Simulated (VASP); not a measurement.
# BaF₂ in VASP 6.6.1, single-point calculation

INCAR

```
PREC = Accurate
LASPH = .TRUE.
ISMEAR = 1
LCHARG = .FALSE.
LREAL = .FALSE.
NSW = 0
GGA = PE
SIGMA = 0.5
IBRION = -1
NBANDS = 19
NELM = 65
ENCUT = 300
LWAVE = .FALSE.
EDIFF = 1E-7
ISIF = 2
```

KPOINTS

```
KPOINTS created by Atomic Simulation Environment
0
Gamma
8 8 8
0 0 0
```

POSCAR

```
Ba F
 1.0000000000000000
     0.0000000000000000    3.0352204964000000    3.0352204964000000
     3.0352204964000000    0.0000000000000000    3.0352204964000000
     3.0352204964000000    3.0352204964000000    0.0000000000000000
 Ba  F
   1   2
Cartesian
  0.0000000000000000  0.0000000000000000  0.0000000000000000
  1.5176102481999998  1.5176102481999998  1.5176102481999998
  4.5528307445999996  4.5528307445999996  4.5528307445999996
```

The recommended PBE PAW datasets give the neutral cell 24 valence electrons.

Command

```
mpirun -np 1 vasp_std
```

**Question.** How does this run end, and what does it give?

**Answer.** It converged. Results: gap between bands v and c on the k mesh 7.19 eV; least direct gap on the k mesh 7.33 eV; pressure -38.7 GPa. Band v is the last that the valence electrons fill when counted band by band, and c is the next.

OSZICAR

```
N       E                     dE             d eps       ncg     rms          rms(c)
DAV:   1     0.977783256486E+02    0.97778E+02   -0.97213E+03  1142   0.764E+02
DAV:   2    -0.144018960629E+02   -0.11218E+03   -0.10885E+03  1379   0.212E+02
DAV:   3    -0.183887864942E+02   -0.39869E+01   -0.39460E+01  1410   0.402E+01
DAV:   4    -0.184366333129E+02   -0.47847E-01   -0.47788E-01  1324   0.396E+00
DAV:   5    -0.184378615743E+02   -0.12283E-02   -0.12282E-02  1290   0.498E-01    0.754E+00
DAV:   6    -0.173376190996E+02    0.11002E+01   -0.30088E+00  1156   0.136E+01    0.482E+00
DAV:   7    -0.172696173288E+02    0.68002E-01   -0.14922E-01  1270   0.280E+00    0.243E+00
DAV:   8    -0.172696067137E+02    0.10615E-04   -0.48755E-02  1125   0.215E+00    0.200E-01
DAV:   9    -0.172752379452E+02   -0.56312E-02   -0.67846E-03  1185   0.538E-01    0.144E-01
DAV:  10    -0.172776363044E+02   -0.23984E-02   -0.24583E-03  1147   0.310E-01    0.231E-02
DAV:  11    -0.172776469460E+02   -0.10642E-04   -0.10198E-04  1315   0.792E-02    0.132E-02
DAV:  12    -0.172776492746E+02   -0.23286E-05   -0.19410E-05  1177   0.319E-02    0.245E-03
DAV:  13    -0.172776498718E+02   -0.59714E-06   -0.75573E-07  1363   0.694E-03    0.120E-03
DAV:  14    -0.172776500275E+02   -0.15579E-06   -0.12628E-07  1019   0.297E-03    0.566E-04
DAV:  15    -0.172776499909E+02    0.36672E-07   -0.50052E-09   774   0.517E-04
   1 F= -.17277650E+02 E0= -.17314247E+02  d E =0.109791E+00
```

Standard output (part)

```
POSCAR found type information on POSCAR BaF
 POSCAR found :  2 types and       3 ions
 LDA part: xc-table for (Slater+PW92), standard interpolation
 POSCAR, INCAR and KPOINTS ok, starting setup
 WAVECAR not read
 entering main loop
```

These settings aren't sound, so the numbers aren't properties of the crystal.

On sound settings PBE gives a gap of 7.03 eV on its mesh and a pressure of 7.1 GPa for the intended cell.

Timing: the VASP run behind this (3 atoms in its input) took 8.2 s (wall time) on one MPI rank of Intel Xeon Platinum 8488C. The host was shared with other jobs, which can slow a run.
